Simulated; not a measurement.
# FeBiO3 under strain: Contact hyperfine fields

Cell: a measured structure from the Crystallography Open Database (COD), relaxed with PBE at fixed cell and then changed (z compressed by 3 %, ions relaxed).

```cif
data_structure
_symmetry_space_group_name_H-M 'P 1'
_symmetry_Int_Tables_number 1
_cell_length_a 5.5769
_cell_length_b 5.5770
_cell_length_c 5.5158
_cell_angle_alpha 120.361
_cell_angle_beta 90.001
_cell_angle_gamma 119.998
_cell_volume 120.64
loop_
_atom_site_label
_atom_site_type_symbol
_atom_site_fract_x
_atom_site_fract_y
_atom_site_fract_z
_atom_site_occupancy
Fe1 Fe 0.68908 0.81766 0.78880 1
Fe2 Fe 0.18908 0.81766 0.28879 1
Bi3 Bi 0.91957 0.27861 0.48023 1
Bi4 Bi 0.41955 0.27862 0.98024 1
O5 O 0.97655 0.79138 0.59884 1
O6 O 0.52544 0.94146 0.59880 1
O7 O 0.47652 0.94146 0.09880 1
O8 O 0.37533 0.34028 0.59880 1
O9 O 0.02544 0.34028 0.09880 1
O10 O 0.87533 0.79137 0.09884 1
```

Atom numbers follow the list; atoms alike are taken as one site, whose name carries the number of the first.

Level of theory: DFT, PBE, plane waves and PAW, scalar-relativistic, collinear spin, 420 eV cutoff, Γ-centred 7×8×7 k-points, Fermi–Dirac smearing 0.02 eV. Start moments as typed (μB): 5 on each Fe, none on the rest. The program fits them to the shells of the files, so those used differ somewhat.

B_c = (2μ₀/3)μB(ρ↑ − ρ↓), with the spin density averaged over the Thomson radius around the nucleus, 7.77 T per e/Å³, positive along the up direction of the run. The valence column is what the valence and semicore waves of the PAW files give as listed; the rest comes from solving these waves and the inner shells again in each spin's potential.

Q: What moments and contact fields does each site carry?

A: The cell's net moment is 0.00 μB. One atom of each set is listed; on Fe, Bi and O some atoms of the set carry the same values with the opposite sign.

```tsv
site	atom	m (μB)	B_c (T)	valence column (T)	rest (T)
Fe	1	3.42	-33.6	36.7	-70.3
Bi	3	0.00	7.1	7.1	0.0
O	5	0.06	0.7	1.5	-0.8
```

On Fe the field amounts to -9.8 T per μB of the site's moment: core polarisation sets it against the moment.

The moments were started parallel, and the run ended with some of them reversed. At this changed cell the PBE pressure is 6 GPa. The magnetic order is the one that the run reached from its start moments, not necessarily the measured one. Spin–orbit coupling is left out, which matters on Bi. Semilocal functionals underestimate core polarisation, so for a given moment the contact field on a magnetic ion comes out too small, by up to a factor of two. Orbital and dipolar fields are left out; they are small for half-filled shells and for d³ or d⁸ ions in regular octahedra, but can rival the contact field on other open-shell ions. Fields under about 2 T can be off by more than a tenth.

The relaxation (5 steps) took 2.5 min of wall time (9.5 min of CPU time) and 3.1 GiB at its peak, on 4 threads of AMD EPYC 9R45 96-Core Processor (Zen 5) (x86_64; 16 cores open to the job, memory cap 8.0 GiB, no GPU), a shared host with a load of 0.3 a core.
